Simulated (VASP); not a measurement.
This VASP 6.6.1 run on BeI2 needs a look.

The input run.py:

```python
from ase.calculators.vasp import Vasp
from ase.dft.dos import DOS
from ase.io import read

atoms = read('BeI2.xyz')
atoms.set_initial_magnetic_moments([0.36, 0.0, 0.0])
calc = Vasp(
    directory='calc',
    xc='rpbe',
    pp='PBE',
    setups='recommended',
    prec='Accurate',
    encut=520,
    ediff=1e-06,
    ismear=-1,
    sigma=0.05,
    lreal=False,
    lasph=True,
    nelm=82,
    algo='None',
    isif=2,
    lwave=False,
    lcharg=False,
    ispin=2,
    lorbit=10,
    ivdw=11,
    kpts=[7, 7, 3],
    gamma=True,
    nbands=19,
)
atoms.calc = calc

print('energy (eV):', atoms.get_potential_energy())
print('free energy (eV):', atoms.get_potential_energy(force_consistent=True))
print('forces (eV/A):')
print(atoms.get_forces())
print('stress (eV/A^3, Voigt):', atoms.get_stress())
print('Fermi level (eV):', calc.get_fermi_level())
print('moment (muB):', atoms.get_magnetic_moment())
print('site moments (muB):', atoms.get_magnetic_moments())
dos = DOS(calc, width=0.05, window=(-10, 10), npts=301)
print('E - E_F (eV), DOS (1/eV)')
for e, g in zip(dos.get_energies(), dos.get_dos()):
    print(f'{e:8.3f} {g:10.4f}')
```

The input BeI2.xyz:

```xyz
3
Lattice="3.6295200000 0.0000000000 0.0000000000 0.0000000000 3.6295200000 0.0000000000 0.0000000000 0.0000000000 8.4689400000" Properties=species:S:1:pos:R:3 pbc="T T T"
Be     0.0000000000      0.0000000000      0.0000000000
I      1.8147600000      1.8147600000      0.0000000000
I      1.8147600000      1.8147600000      4.2344700000
```

Potentials or basis: VASP PAW PBE potentials, release 64 (Be, I).

The run is started by

```bash
$ python run.py
```

Output:

```text
energy (eV): 318.61400154999995
free energy (eV): 318.60782844
forces (eV/A):
[[0. 0. 0.]
 [0. 0. 0.]
 [0. 0. 0.]]
stress (eV/A^3, Voigt): [-4.72545755 -4.72545755 -3.15742403 -0.         -0.         -0.        ]
Fermi level (eV): 21.87665595
moment (muB): -0.4582995
site moments (muB): [-0.062 -0.048 -0.066]
E - E_F (eV), DOS (1/eV)
 -10.000     0.6284
  -9.933     0.0158
  -9.867     0.2899
  -9.800     1.4328
  -9.733     1.2441
  -9.667     2.4949
[... 293 lines left out ...]
   9.933     1.3130
  10.000     0.7202
```

OUTCAR:

```text
ENCUT = 520.000000
[... 1162 lines left out ...]
--------------------------------------------------
tot         -0.124  -0.039  -0.013  -0.177
```

Question: How did it end, and where is the flaw?

Answer: The calculation stopped without meeting its thresholds. The input holds a flaw that was put in on purpose: no self-consistency without orbitals (ALGO = None).

The VASP run behind this (3 atoms in its input) took 28 s of wall time on one MPI rank of Intel Xeon Platinum 8375C (Ice Lake). The host was shared with other jobs.
